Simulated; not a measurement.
These are results of DFT PBE, scalar-relativistic, plane waves, PAW, not measurements. The screen uses 420 eV, coarse Γ-centred meshes (up to 0.6 Å⁻¹ on the start cell), Gaussian smearing of 0.2 eV, tolerances of 0.08 eV/Å and 0.8 GPa and 16 steps at most, with the symmetry of each start kept. No spin polarisation. Energies are free energies per atom, good to about 0.1 eV/atom between metallic cells, end volumes are rough, and groups of ends are read at 0.1 Å.

Two unrelaxed guesses for NbHg3Sb4:

A.

```xyz
8
Lattice="4.0835 0.0000 0.0000 0.0000 4.0835 0.0000 0.0000 0.0000 15.1510" Properties=species:S:1:pos:R:3 pbc="T T T"
Nb    0.0000    0.0000    0.0000
Hg    0.0000    0.0000    3.7782
Hg    0.0000    0.0000    7.5755
Hg    0.0000    0.0000   11.3729
Sb    2.0417    2.0417    1.7852
Sb    2.0417    2.0417    5.6634
Sb    2.0417    2.0417    9.4877
Sb    2.0417    2.0417   13.3658
```

B.

```xyz
8
Lattice="4.0894 2.3610 4.2717 -4.0894 2.3610 4.2717 0.0000 -4.7220 4.2717" Properties=species:S:1:pos:R:3 pbc="T T T"
Nb    0.0000    0.0000    6.4076
Hg    0.0000    2.3610    4.2717
Hg   -2.0447   -1.1805    4.2717
Hg    2.0447   -1.1805    4.2717
Sb    0.0000    0.0000    0.0000
Sb    0.0000   -2.3610    2.1359
Sb    2.0447    1.1805    2.1359
Sb   -2.0447    1.1805    2.1359
```

Question: Does the order of the two change on relaxation?

Answer: As given, A is lower by 0.15 eV/atom. Relaxed, A is lower by 0.36 eV/atom, so the order holds. A goes from P4/mmm at 31.6 Å³/atom to P4/mmm at 24.6 Å³/atom and gains 0.37 eV/atom. B goes from R-3m at 30.9 Å³/atom to Pm-3m at 26.6 Å³/atom and gains 0.17 eV/atom. The closest pair in A goes from Nb–Sb at 3.39 Å to Sb–Sb at 2.93 Å. The closest pair in B goes from Hg–Sb, Nb–Hg and Sb–Sb at 3.18 Å to Hg–Sb, Nb–Hg and Sb–Sb at 2.99 Å. At the end: counting Sb atoms around Hg and Nb (those within 1.25 times the shortest such distance or 1.15 times the sum of covalent radii; a plus sign parts nearer from farther groups; the shortest distance is added where it is long for a bond; a slash parts the counts of unlike sites), A has Nb 8, Hg 8/8 from 3.3 Å and B has Nb 12+8 from 4.2 Å, Hg 4. A holds Sb–Sb pairs (shortest 2.93 Å); B holds Sb–Sb bonds in all directions (shortest 2.99 Å).

These runs have no spin–orbit coupling, which can matter for Hg and Sb.

Cost: of two of the runs behind this (PBE cell relaxation; inputs of 8 atoms), the shorter took 53 s of wall time and the longer 54 s, on one thread of Arm Neoverse V1. Launch command: `dft run input.yaml --threads 1 --pin off --max-ram 2560MiB --backend cpu --events-out ev --progress --plain --runs-dir out`. The hosts were shared with other jobs. The program was a development build.
